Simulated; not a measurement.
LiCl (P6_422) at 3 levels of theory

One geometry, relaxed with PBE; plane waves with PAW potentials, scalar-relativistic. No spin polarisation. Gaps are the least over mesh and band path; pressure is positive in compression, and isn't given for hybrids.

```
Li Cl
1.0
     3.76931    0.00000    0.00000
    -1.88465    3.26432    0.00000
     0.00000    0.00000    9.25195
Li Cl
3 3
Cartesian
  -0.9423 1.6322 3.0840
  1.8847 0.0000 0.0000
  0.9423 1.6322 6.1680
  0.9423 1.6322 1.5420
  -0.9423 1.6322 7.7100
  1.8847 0.0000 4.6260
```

```
level  cutoff (eV)  k mesh  gap (eV)  pressure (GPa)
  PBE          420   6×6×4      5.70             0.0
```

**Question.** What comes out on the same cell with r2SCAN, HSE06?

**Answer.**
| level | cutoff (eV) | k mesh | gap (eV) | pressure (GPa) |
| --- | --- | --- | --- | --- |
| r2SCAN | 500 | 6×6×4 | 6.45 | -0.6 |
| HSE06 | 420 | 6×6×2 | 7.05 | - |

Another cell of LiCl relaxed alike, in Pm-3n, lies 27 meV/atom lower, so this cell isn't the stable form at this level.

The structure comes from a generated guess; another structure or a mixture of phases may lie lower.

Timing: 5 of the runs behind this (inputs of 6 to 12 atoms) took 5.8 s to 4.5 min of wall time each (median 30 s), on one thread of AMD EPYC 9R45 (Zen 5). The hosts were shared, so the times are rough. The program was a development build.
